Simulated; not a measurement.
## MoS2 (P6_3/mmc): the gap under strain at three levels

Does the cheap functional get the change of gap under strain right for MoS2 (P6_3/mmc)?

Calculated with an electronic-structure code; a semilocal functional, HSE06 and G0W0, plane waves, PAW.

The database entry behind the starting cell differs from later determinations by our own check (about 0.3 % long), so it need not match the best structure at ambient conditions.

**1. Set-up**

It takes space group P6_3/mmc (No. 194, hexagonal). Conventional cell: a = 3.169 Å, b = 3.169 Å, c = 12.324 Å, α = 90.00°, β = 90.00°, γ = 120.00°. Nearest to Mo lie 6 S at 2.41 Å. S has 3 Mo at 2.41 Å nearest. Farther neighbours and most contacts between anions are not listed.

The cell is from the Crystallography Open Database; the positions were relaxed with PBE. The default PAW set here is soft_2. Its files were made with PBE.

**2. Unstrained: PBE**

This step: DFT, PBE, plane waves, PAW.

input.yaml

```yaml
crystal:
  lattice:
    - [3.169, 0.0, 0.0]
    - [-1.5845, 2.7444345046, 0.0]
    - [0.0, 0.0, 12.324]
  atoms:
    - { symbol: Mo, position: [0.3333333333, 0.6666666667, 0.25] }
    - { symbol: Mo, position: [0.6666666667, 0.3333333333, 0.75] }
    - { symbol: S, position: [0.3333333333, 0.6666666667, 0.6232732618] }
    - { symbol: S, position: [0.6666666667, 0.3333333333, 0.1232732618] }
    - { symbol: S, position: [0.3333333333, 0.6666666667, 0.8767267382] }
    - { symbol: S, position: [0.6666666667, 0.3333333333, 0.3767267382] }
kpoints:
  mp_grid: { grid: [12, 12, 2] }
  band_path:
    path:
      - [0.0, 0.0, 0.0]
      - [0.5, 0.0, 0.0]
      - [0.33333333, 0.33333333, 0.0]
      - [0.0, 0.0, 0.5]
      - [0.5, 0.0, 0.5]
      - [0.33333333, 0.33333333, 0.5]
      - [0.1666666667, 0.1666666667, 0.0]
    npoints: 1
hamiltonian:
  xc: pbe
scf:
  occupations: { method: fermi_dirac, width: 0.02 }
  n_extra_bands: 6
output:
  eigenvalues: true
```

Launch:

```sh
dft run input.yaml --threads 3 --pin off --max-ram 92160MiB --backend cuda --events-out ev --progress --plain --runs-dir out --devices 1 --max-vram 13GiB
```

Numbers of over 12 decimals in the logs are rounded to 6 here.

Output:

```text
scf.n_extra_bands = 6 over 26 filled bands (N_el = 52.0): the run solves 32 bands
GPUs: using 1 of 1 available (devices: 1).
Engine: dft, x86_64-unknown-linux-gnu
Pseudopotentials: kind: paw
Pseudopotential: Mo, paw, valence charge 14, recommended cutoff 420 eV (normal), Mo.paw
Pseudopotential: S, paw, valence charge 6, recommended cutoff 420 eV (normal), S.paw
Functional definition: PBE
  parameter kappa = 0.804
  parameter beta = 0.066725
  exchange = pbe_x(kappa = kappa, mu = beta*pi^2/3)
  correlation = pbe_c(beta = beta)
device memory: the entry about to start is reckoned to put 2.8 GiB on a device that reports 49.1 GiB free (of which the cap on the GPU budget leaves the run 13.0 GiB)
GPU FFT provider: cuFFT
GPU libraries: cuBLAS 13.8.2, cuFFT 12.4.0, cuSOLVER 12.3.4
Crystal: 6 atoms, lattice volume = 107.183 Å³
Basis set: ecut = 420 eV, 2081 PW (Γ)
Bands: 32, of which v1, the nominal top of the filled ones, is band 26 counted from 1 (25 counted from 0)
Symmetry: 24 space group operations
Space group: P63/mmc (ITA 194), of the structure as read, at distance tolerance 4.8e-5 Å
k-points: 38 of 288
Non-local potential: Mo, projectors of the file, l = 0: 3, l = 1: 2, l = 2: 2, l = 3: 1
Non-local potential: S, projectors of the file, l = 0: 2, l = 1: 2, l = 2: 2
PAW form: soft (Blöchl's): semilocal exchange-correlation on the pseudo side does not see the compensation charge
PAW one-centre angular grid: Mo, 590 points (default); XC on 64 Gauss nodes
PAW one-centre angular grid: S, 110 points (default); XC on 64 Gauss nodes
Initial density: superposition of atomic densities (neutral atoms: chi_scale 0, normalization atom), corrected by the library's trained network
Initial wavefunctions: pseudopotential atomic-orbital guess
GPU buffer pool allocated for 51840 grid points (all kernels)
GPU transforms: local potential and band sums: pruned to the plane-wave sphere, on 24×24×90
Functional: x = pbe(κ = 0.804, μ = 0.219515), c = pbe(β = 0.066725)
SCF iter   1: F=—  HF=-13525.528064 eV  |F-HF|=—  |Δ(HF+E_count)|=         —  Δρ=5.49e-3  dr2=7.43e-3  ethr=1.77e-3  ⟨swp⟩=7.5  Hψ=5525  notcnv=0
preconditioner: auto → Resta (q_TF=auto, 2.418 Å⁻¹)  ε∞=8.7  [insulator: Δε(μ)=0.890 eV  Ē_g=7.762 eV  σ=0.020 eV  W_gap=1.00  n_scr=26 (ndim 8)  ℏωp=21.5 eV  f_vac=0.016  D(μ)=0.00/eV (n_scr^D=0)  ε∞_Penn≈8.7]
SCF iter   2: F=—  HF=-13525.536786 eV  |F-HF|=—  |Δ(HF+E_count)|=   8.72e-3  Δρ=3.13e-3  dr2=2.37e-3  ethr=1.43e-5  ⟨swp⟩=2.0  Hψ=2413  notcnv=0  defer=19
SCF iter   3: F=—  HF=-13525.541550 eV  |F-HF|=—  |Δ(HF+E_count)|=   4.76e-3  Δρ=4.30e-4  dr2=4.76e-4  ethr=4.55e-6  ⟨swp⟩=2.0  Hψ=1998  notcnv=0  defer=19
SCF iter   4: F=—  HF=-13525.541508 eV  |F-HF|=—  |Δ(HF+E_count)|=   4.20e-5  Δρ=1.13e-4  dr2=9.04e-6  ethr=9.16e-7  ⟨swp⟩=2.1  Hψ=1552  notcnv=0  defer=19
SCF iter   5: F=—  HF=-13525.541557 eV  |F-HF|=—  |Δ(HF+E_count)|=   4.89e-5  Δρ=4.36e-5  dr2=1.70e-6  ethr=1.74e-8  ⟨swp⟩=2.0  Hψ=1701  notcnv=0  defer=19
SCF iter   6: F=-13525.541558 eV  HF=-13525.541558 eV  |F-HF|=2.43e-8  |Δ(HF+E_count)|=   1.59e-6  Δρ=8.10e-6  dr2=8.33e-8  ethr=1.92e-10  ⟨swp⟩=4.0  Hψ=3729  notcnv=0
SCF 1 converged in 6 iterations: F = -13525.541558 eV  dr2 = 8.33e-8
[...]
device memory: the entry about to start is reckoned to put 1.6 GiB on a device that reports 47.1 GiB free (of which the cap on the GPU budget leaves the run 13.0 GiB)
NSCF: frozen V_eff on 7 k-points
SCF converged after 6 iterations
Free energy (F): -13525.541558 eV
Harris-Foulkes:  -13525.541558 eV  (|F-HF|=2.43e-8)
Internal energy: -13525.541558 eV  (E = F + TS)
E sigma→0 (E₀):  -13525.541558 eV
Fermi energy:    11.331450 eV
--- Per-component energies (eV) ---
  E_band       = -312.721124
  E_kinetic    = 1312.451484
  E_local      = -3932.957419  (includes V_loc(G=0)·N_el)
  E_nonlocal   = 398.398234
  E_hartree    = 1513.237939
  E_xc         = -757.260249
  E_vxc        = -810.368458  (∫ρ·V_xc dr)
  E_paw        = -8803.081201  (= ΣΔE_a)
  E_vpaw       = -306.710879  (= ΣTr[D̂ρ^β])
  E_aug_tail   = 0.000083  (compensation charges beyond the density's cutoff)
  E_ewald      = -3256.330429
  E_smearing   = -0.000000  (= −TS)
  E_closure    = -0.000000  (closes the sum)
  Σ components = -13525.541558   (vs F -13525.541558, Δ=0.00e0)
--- Band table (eV; the first three rows and the last of 38) ---
  k-point 0: bands = [... 22 lower, 8.7512, 9.7122, 9.7610, 10.9058, 12.9960, 12.9960, 13.0231, 13.0231, ... 2 higher]
  k-point 1: bands = [... 22 lower, 8.7283, 8.7283, 10.6382, 10.6382, 13.0014, 13.0014, 13.0014, 13.0014, ... 2 higher]
  k-point 2: bands = [... 22 lower, 8.8381, 9.7695, 9.8536, 10.7007, 12.8789, 12.9198, 12.9917, 13.0420, ... 2 higher]
  k-point 37: bands = [... 22 lower, 8.0313, 8.0313, 10.1960, 10.1960, 11.9357, 11.9357, 13.2124, 13.2124, ... 2 higher]
```

Elapsed: 7.8 s, on 1 × NVIDIA H100 80GB HBM3 (shared by 6 runs) with 3 threads of AMD EPYC 7R13 (Zen 3), shared host; peak memory 0.93 GiB; 5.3 s of CPU time.

This step gave:

- gap: 0.8872 eV
- valence top at: Γ
- conduction bottom at: k = (0.167, 0.167, 0.000)
- least direct gap: 1.650 eV

The gap is indirect, with the least direct gap 0.76 eV higher.

**3. Unstrained: G0W0**

Now the one-shot GW correction: screening in the RPA, then the self-energy of the levels asked for.

This step: G0W0 on PBE, plane waves, PAW.

input.yaml, the sections that differ from step 2:

```yaml
kpoints:
  mp_grid: { grid: [6, 6, 2] }
scf:
  occupations: { method: fixed }
gw:
  n_empty_bands: 403
  ecut_chi: 140
  qp_bands: [v2, c2]
  qp_kpoints: band_edges
  screening: { model: contour_deformation }
# crystal, hamiltonian: as in step 2
# output: removed
```

Output:

```text
GPUs: using 1 of 1 available (devices: 1).
[...]
GPU FFT provider: cuFFT
GPU libraries: cuBLAS 13.8.2, cuFFT 12.4.0, cuSOLVER 12.3.4
Crystal: 6 atoms, lattice volume = 107.183 Å³
Basis set: ecut = 420 eV, 2081 PW (Γ)
Bands: 32, of which v1, the nominal top of the filled ones, is band 26 counted from 1 (25 counted from 0)
Symmetry: 24 space group operations
[...]
k-points: 14 of 72
[...]
GPU buffer pool allocated for 51840 grid points (all kernels)
[...]
SCF iter   1: F=—  HF=-13525.527101 eV  |F-HF|=—  |Δ(HF+E_count)|=         —  Δρ=5.47e-3  dr2=7.34e-3  ethr=1.77e-3  ⟨swp⟩=5.0  Hψ=1664  notcnv=0  defer=42
[...]
SCF iter   7: F=-13525.541033 eV  HF=-13525.541033 eV  |F-HF|=1.94e-9  |Δ(HF+E_count)|=   5.49e-8  Δρ=2.19e-6  dr2=5.11e-9  ethr=1.92e-10  ⟨swp⟩=4.9  Hψ=1303  notcnv=0
SCF 1 converged in 7 iterations: F = -13525.541033 eV  dr2 = 5.11e-9
[...]
NSCF: frozen V_eff on 14 k-points, pencils in batches of 32, up to order 128
[...]
NSCF: frozen V_eff on 14 k-points
G₀W₀ screening: q 1/14
[... further progress lines ...]
SCF converged after 7 iterations
Free energy (F): -13525.541033 eV
[...]
Internal energy: -13525.541033 eV  (E = F + TS)
E sigma→0 (E₀):  -13525.541033 eV
Fermi energy:    10.905230 eV
[...]
--- Band table (eV; the first three rows and the last of 14) ---
  k-point 0: bands = [... 22 lower, 8.7509, 9.7117, 9.7605, 10.9052, 12.9958, 12.9958, 13.0230, 13.0230, ... 2 higher]
  k-point 1: bands = [... 22 lower, 8.7280, 8.7280, 10.6376, 10.6376, 13.0013, 13.0013, 13.0013, 13.0013, ... 2 higher]
  k-point 2: bands = [... 22 lower, 8.8379, 9.7167, 9.7356, 10.1314, 12.3948, 12.7580, 12.7614, 12.9636, ... 2 higher]
  k-point 13: bands = [... 22 lower, 8.0310, 8.0310, 10.1973, 10.1973, 11.9352, 11.9352, 13.2124, 13.2124, ... 2 higher]
--- G₀W₀: contour deformation, 7 samples at zero and on the imaginary axis and 1 off it, 72 q-points, 403 empty bands' worth ---
  eigenvalues of the whole cell's RPA ε∞ on this k-mesh (on a slab, of 1 + 4πα/V) = 6.1899, 15.0639, 15.0639; static W/v taken at q = 0 is 0.069228
  bands read: the sum over 429 bands ends inside a degenerate multiplet in 8 slots, whose members it reads at an even weight; the widest, k=1: bands 429 to 430 (counted from 1) at 1/2 each
  gw.qp_kpoints: band_edges: 12 of 14 stored k-points solved, in 1 pass; an edge of the gap read off the rows below is read off those points alone
    valence top: of the k-points left out ik 7 came nearest to being solved in a further pass, in band 25 (counted from 1, as in the quasiparticle table): it holds the edge there only if its correction is more favourable than any solved in that band by at least 1.290 eV; those differ by 0.406 eV
    conduction bottom: of the k-points left out ik 5 came nearest to being solved in a further pass, in band 27 (counted from 1, as in the quasiparticle table): it holds the edge there only if its correction is more favourable than any solved in that band by at least 0.660 eV; those differ by 0.249 eV
    ik  band        ε_KS         Σx   Σc(E_QP)       V_xc       Z   E_QP_lin       E_QP  E_QP is
     0    25      9.7605   -18.6914     1.0125   -17.5841  0.7294     9.6654     9.6656  root
     0    26     10.9052   -19.7414     0.4957   -19.1846  0.7366    10.8441    10.8441  root
     0    27     12.9958   -13.7804    -4.3594   -18.5113  0.7390    13.3702    13.3674  root
     0    28     12.9958   -13.7804    -4.3594   -18.5113  0.7390    13.3702    13.3674  root
     1    25     10.6376   -19.4299     0.7602   -18.5562  0.7382    10.5240    10.5242  root
     1    26     10.6376   -19.4299     0.7602   -18.5562  0.7382    10.5240    10.5242  root
     1    27     13.0013   -13.7266    -4.3556   -18.4473  0.7388    13.3691    13.3664  root
     1    28     13.0013   -13.7266    -4.3556   -18.4473  0.7388    13.3691    13.3664  root
[...]
13    25     10.1973   -19.2761     0.4443   -18.8188  0.7377    10.1843    10.1843  root
    13    26     10.1973   -19.2761     0.4443   -18.8188  0.7377    10.1843    10.1843  root
    13    27     11.9352   -16.1195    -3.9836   -20.5345  0.7319    12.3699    12.3667  root
    13    28     11.9352   -16.1195    -3.9836   -20.5345  0.7319    12.3699    12.3667  root
```

Elapsed: 34 s, on 1 × NVIDIA H100 80GB HBM3 (shared by 6 runs) with 3 threads; peak memory 1.6 GiB.

This step gave:

```
bands summed                                 : 429
RPA ε∞ on this mesh (eigenvalues)            : 6.190, 15.06, 15.06
plane waves in the screening matrix          : 365
q-points in the mesh                         : 72
G0W0 gap on the mesh                         : 1.240 eV
k of the valence top                         : 0, 0, 0
k of the conduction bottom                   : 0.1667, 0.1667, 0
starting gap on the mesh                     : 0.8884 eV
Z at the valence top                         : 0.7366
Z at the conduction bottom                   : 0.7472
least direct G0W0 gap on the computed points : 2.081 eV
```

The gap on the mesh goes from 0.89 eV to 1.24 eV, a correction of +0.35 eV. Between the two edge states, bare exchange in place of the xc potential would open the gap by 4.75 eV, and correlation takes back 4.40 eV.

**4. Unstrained: HSE06**

The screened hybrid is the usual rung above semilocal functionals: a quarter of exact exchange, cut off beyond a few ångström.

This step: DFT, HSE06, plane waves, PAW.

input.yaml: that of step 3 with these lines changed.

```diff
@@ -14,11 +14,18 @@
   mp_grid: { grid: [6, 6, 2] }
+  band_path:
+    path:
+      - [0.0, 0.0, 0.0]
+      - [0.5, 0.0, 0.0]
+      - [0.33333333, 0.33333333, 0.0]
+      - [0.0, 0.0, 0.5]
+      - [0.5, 0.0, 0.5]
+      - [0.33333333, 0.33333333, 0.5]
+      - [0.1666666667, 0.1666666667, 0.0]
+    npoints: 1
 hamiltonian:
-  xc: pbe
+  xc: hse06
 scf:
   occupations: { method: fixed }
-gw:
-  n_empty_bands: 403
-  ecut_chi: 140
-  qp_bands: [v2, c2]
-  qp_kpoints: band_edges
-  screening: { model: contour_deformation }
+  n_extra_bands: 6
+output:
+  eigenvalues: true
```

Output:

```text
[...]
GPUs: using 1 of 1 available (devices: 1).
[...]
davidson cushion auto → on  (no smearing: the cushion is to keep the highest requested band from converging to the state above it; pin scf.eigensolver.cushion to override)
[...]
GPU FFT provider: cuFFT
GPU libraries: cuBLAS 13.8.2, cuFFT 12.4.0, cuSOLVER 12.3.4
Crystal: 6 atoms, lattice volume = 107.183 Å³
Basis set: ecut = 420 eV, 2081 PW (Γ)
Bands: 32, of which v1, the nominal top of the filled ones, is band 26 counted from 1 (25 counted from 0)
Symmetry: 24 space group operations
[...]
k-points: 14 of 72
[...]
GPU buffer pool allocated for 51840 grid points (all kernels)
[...]
SCF iter   1: F=—  HF=-13525.523435 eV  |F-HF|=—  |Δ(HF+E_count)|=         —  Δρ=5.56e-3  dr2=8.03e-3  ethr=1.77e-3  ⟨swp⟩=5.7  Hψ=1935  notcnv=0
[...]
SCF iter   5: F=-13525.537512 eV  HF=-13525.537511 eV  |F-HF|=1.50e-6  |Δ(HF+E_count)|=   7.22e-4  Δρ=8.69e-5  dr2=4.49e-6  ethr=5.72e-7  ⟨swp⟩=3.0  Hψ=1281  notcnv=0
SCF 1 stopped early in 5 iterations: F = -13525.537512 eV  dr2 = 4.49e-6
[...]
GPU FFT provider: cuFFT
GPU libraries: cuBLAS 13.8.2, cuFFT 12.4.0, cuSOLVER 12.3.4
[...]
GPU buffer pool allocated for 51840 grid points (all kernels)
[...]
Exchange kernel: α = 0.2500, screened, ω = 0.2079 Å⁻¹, Wigner–Seitz truncation, v(0) = 1044.3486 eV·Å³, q-mesh 6×6×2, nearest image of the exchange supercell L = 19.01 Å, pair-density grid 15×15×54, without the augmentation charges, whose exchange is taken in its separable form by FFT convolution over the k-point mesh (sized by the pseudopotential files, 20×20×90 at the most), smooth part of the exact exchange by density-matrix convolution in up to 3.02 GiB of GPU memory as planned if the GPU has room (build and FFT work areas not counted)
Frozen-core exchange: fock
SCF iter   1: F=—  HF=-13531.613802 eV  |F-HF|=—  |Δ(HF+E_count)|=         —  Δρ=1.13e-2  dr2=2.77e-1  ethr=8.64e-8  ⟨swp⟩=7.6  Hψ=2688  notcnv=0
[...]
SCF iter   7: F=-13531.573010 eV  HF=-13531.573010 eV  |F-HF|=1.03e-7  |Δ(HF+E_count)|=   4.79e-5  Δρ=2.64e-5  dr2=6.68e-6  ethr=8.64e-8  ⟨swp⟩=4.0  Hψ=1272  notcnv=0
SCF 2 stopped early in 7 iterations: F = -13531.573010 eV  dr2 = 6.68e-6
hybrid outer 1: dexx = +2.090e-2 eV, tail = 2.76e-5 eV
GPU FFT provider: cuFFT
GPU libraries: cuBLAS 13.8.2, cuFFT 12.4.0, cuSOLVER 12.3.4
GPU buffer pool allocated for 51840 grid points (all kernels)
[...]
Frozen-core exchange: fock
SCF iter   1: F=—  HF=-13531.573001 eV  |F-HF|=—  |Δ(HF+E_count)|=         —  Δρ=5.80e-5  dr2=1.45e-6  ethr=2.66e-7  ⟨swp⟩=3.0  Hψ=1121  notcnv=0
[...]
SCF iter   4: F=-13531.573002 eV  HF=-13531.573002 eV  |F-HF|=2.51e-10  |Δ(HF+E_count)|=   2.80e-8  Δρ=1.24e-6  dr2=3.82e-8  ethr=1.31e-10  ⟨swp⟩=3.0  Hψ=1114  notcnv=0
SCF 3 converged in 4 iterations: F = -13531.573002 eV  dr2 = 3.82e-8
hybrid outer 2: dexx = +3.066e-6 eV, tail = 9.24e-8 eV, Δε = 1.84e-3 eV (about 9.69e-5 eV left of the loop's levels)
[...]
hybrid SCF converged: 2 outer / 11 inner (+5 warm-up), last move |dexx| = 3.07e-6 eV, tail = 9.24e-8 eV
Stability not checked: this state was not tested for a lower state beside it, because the functional holds exact exchange (a hybrid, or Hartree-Fock), whose exchange loop this test does not read (fock_operator; see scf.lower_state_search)
Free energy (F): -13531.573003 eV
Frozen-core exchange: fock
[...]
Internal energy: -13531.573003 eV  (E = F + TS)
E sigma→0 (E₀):  -13531.573003 eV
Fermi energy:    10.531519 eV
[...]
--- Band table (eV; the first three rows and the last of 14) ---
  k-point 0: bands = [... 22 lower, 8.1761, 9.1045, 9.2844, 10.5315, 13.3459, 13.3459, 13.3765, 13.3765, ... 2 higher]
  k-point 1: bands = [... 22 lower, 8.1493, 8.1493, 10.2216, 10.2216, 13.3502, 13.3502, 13.3502, 13.3502, ... 2 higher]
  k-point 2: bands = [... 22 lower, 8.1988, 9.1391, 9.2137, 9.6844, 12.6547, 13.0345, 13.1115, 13.2536, ... 2 higher]
  k-point 13: bands = [... 22 lower, 7.2442, 7.2442, 9.8225, 9.8225, 12.0271, 12.0271, 13.6053, 13.6053, ... 2 higher]
```

Elapsed: 25 s, on 1 × NVIDIA H100 80GB HBM3 (shared by 6 runs) with 3 threads; peak memory 1.3 GiB.

This step gave:

```yaml
gap: 1.448 eV
valence_top_at: Γ
conduction_bottom_at: k = (0.167, 0.167, 0.000)
least_direct_gap: 2.110 eV
exact_exchange_fraction: 0.25
```

The gap stands +0.56 eV against PBE.

**5. Hydrostatic -2.0 %: PBE**

This step: DFT, PBE, plane waves, PAW.

The cell differs from the one that the last finished run ended in (a 3.169 → 3.106 Å, b 3.169 → 3.106 Å, c 12.324 → 12.078 Å).

input.yaml

```yaml
crystal:
  lattice:
    - [3.10562, 0.0, 0.0]
    - [-1.55281, 2.6895458145, 0.0]
    - [0.0, 0.0, 12.07752]
  atoms:
    - { symbol: Mo, position: [0.3333333333, 0.6666666667, 0.25] }
    - { symbol: Mo, position: [0.6666666667, 0.3333333333, 0.75] }
    - { symbol: S, position: [0.3333333333, 0.6666666667, 0.6192095368] }
    - { symbol: S, position: [0.6666666667, 0.3333333333, 0.1192095368] }
    - { symbol: S, position: [0.3333333333, 0.6666666667, 0.8807904632] }
    - { symbol: S, position: [0.6666666667, 0.3333333333, 0.3807904632] }
kpoints:
  mp_grid: { grid: [12, 12, 2] }
  band_path:
    path:
      - [0.0, 0.0, 0.0]
      - [0.5, 0.0, 0.0]
      - [0.33333333, 0.33333333, 0.0]
      - [0.0, 0.0, 0.5]
      - [0.5, 0.0, 0.5]
      - [0.33333333, 0.33333333, 0.5]
      - [0.1666666667, 0.1666666667, 0.0]
    npoints: 1
hamiltonian:
  xc: pbe
scf:
  occupations: { method: fermi_dirac, width: 0.02 }
  n_extra_bands: 6
output:
  eigenvalues: true
  write_density: true
  write_potential: true
  elf: true
  volumetric_format: npy
```

Output:

```text
[...]
GPUs: using 1 of 1 available (devices: 1).
[...]
GPU FFT provider: cuFFT
GPU libraries: cuBLAS 13.8.2, cuFFT 12.4.0, cuSOLVER 12.3.4
Crystal: 6 atoms, lattice volume = 100.880 Å³
Basis set: ecut = 420 eV, 1973 PW (Γ)
Bands: 32, of which v1, the nominal top of the filled ones, is band 26 counted from 1 (25 counted from 0)
Symmetry: 24 space group operations
[...]
k-points: 38 of 288
[...]
GPU buffer pool allocated for 46656 grid points (all kernels)
[...]
SCF iter   1: F=—  HF=-13525.342816 eV  |F-HF|=—  |Δ(HF+E_count)|=         —  Δρ=5.93e-3  dr2=1.09e-2  ethr=1.77e-3  ⟨swp⟩=7.4  Hψ=5586  notcnv=0
[...]
SCF iter   6: F=-13525.355577 eV  HF=-13525.355577 eV  |F-HF|=1.60e-9  |Δ(HF+E_count)|=   1.06e-7  Δρ=3.85e-6  dr2=2.27e-8  ethr=1.92e-10  ⟨swp⟩=4.6  Hψ=3410  notcnv=0
SCF 1 converged in 6 iterations: F = -13525.355577 eV  dr2 = 2.27e-8
[...]
SCF converged after 6 iterations
Free energy (F): -13525.355577 eV
[...]
Internal energy: -13525.355577 eV  (E = F + TS)
E sigma→0 (E₀):  -13525.355577 eV
Fermi energy:    12.241219 eV
[...]
--- Band table (eV; the first three rows and the last of 38) ---
  k-point 0: bands = [... 22 lower, 9.8932, 10.4604, 10.7535, 11.8661, 14.1374, 14.1374, 14.1777, 14.1777, ... 2 higher]
  k-point 1: bands = [... 22 lower, 9.8618, 9.8618, 11.5802, 11.5802, 14.1390, 14.1390, 14.1390, 14.1390, ... 2 higher]
  k-point 2: bands = [... 22 lower, 9.9219, 10.4897, 10.9136, 11.6539, 14.0247, 14.0561, 14.0685, 14.0989, ... 2 higher]
  k-point 37: bands = [... 22 lower, 8.8649, 8.8649, 11.2006, 11.2006, 13.1932, 13.1932, 14.0726, 14.0726, ... 2 higher]
```

It took 5.5 s on 1 × NVIDIA H100 80GB HBM3 (shared by 6 runs) with 3 threads; peak memory 0.93 GiB.

Numbers from this step:

```
gap                  : 0.7861 eV
valence top at       : Γ
conduction bottom at : k = (0.167, 0.167, 0.000)
least direct gap     : 1.857 eV
```

The gap is indirect, with the least direct gap 1.07 eV higher.

(Part 1 of 3 ends here.)

[Paths, hosts, dates, memory and timing lines, banners, echoed tables and standing remarks are left out of the program output.]

[Logs are printed without paths, hosts, clocks, repeated set-up lines and the standing remarks that a program may print on its own settings, such as how far it seeks lower states.]

[Runs of the session that timed out or met a known fault of the program may be left out.]

[Cells called generated may have been cut or substituted from an entry of the Crystallography Open Database or the Materials Project.]

[Hosts, paths, dates, database ids (printed as entryN), source tags and the programs' standing remarks are cut or masked in the printed files.]
